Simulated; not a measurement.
These are results of DFT PBE, scalar-relativistic, plane waves, PAW, not measurements. Settings: cutoff 420 eV, Γ-centred meshes spaced at most about 0.3 Å⁻¹, and about 0.25 Å⁻¹ or finer for metals (2π included), Gaussian smearing. Spin is collinear in cells that carry moments; the others ran without spin or lost their moments.

All energies are static (0 K, no zero-point motion).

Compare these two cells of TaTi3N4, each relaxed at this level.

A. (no moments)

```xyz
8
Lattice="2.9540 0.0000 0.0000 -1.4770 2.5582 0.0000 0.0000 0.0000 10.7661" Properties=species:S:1:pos:R:3 pbc="T T T"
Ti    0.0000    0.0000    7.9807
Ti    0.0000    0.0000    2.7855
Ti    0.0000    0.0000    5.3831
Ta    0.0000    0.0000    0.0000
N     0.0000    1.7055    9.3191
N     0.0000    1.7055    4.0938
N     1.4770    0.8527    1.4470
N     1.4770    0.8527    6.6724
```

B. (parallel moments up to 0.2 μB)

```xyz
8
Lattice="5.8342 0.0000 0.0000 -2.9171 5.0525 0.0000 0.0000 0.0000 2.7548" Properties=species:S:1:pos:R:3 pbc="T T T"
Ta    2.9171    1.6842    1.3774
Ti    0.0000    1.6471    1.3774
Ti   -1.4907    4.2290    1.3774
Ti    1.4907    4.2290    1.3774
N     0.0000    0.0000    0.0000
N    -1.4551    2.5282    0.0000
N     0.0000    5.0486    0.0000
N     1.4551    2.5282    0.0000
```

Problem. Which form is favoured at zero pressure, and by what margin per atom?

Solution. A is lower, by 32 meV/atom. A has space group P-3m1 (No. 164), 10.2 Å³/atom and no gap on its mesh; B has Ta and Ti ordered on tungsten carbide sites, space group P-6m2 (No. 187), 10.2 Å³/atom and no gap. Counting N atoms around Ta and Ti (those within 1.25 times the shortest such distance or 1.15 times the sum of covalent radii, 1.27 where that leaves under three), A and B both have Ta 6, Ti 6. Their magnetic states differ too. Both come from invented guesses. The lowest form computed isn't among them: it has Ti and Ta ordered on rock salt sites, space group Pm-3m (No. 221), 9.9 Å³/atom and lies 194 meV/atom below the best shown.

These runs have no spin–orbit coupling, which can matter for Ta. Another magnetic order may lie lower. Cells relaxed within their symmetry can be saddle points. Some candidate types were left out of the draw beforehand, so a known form may be missing.
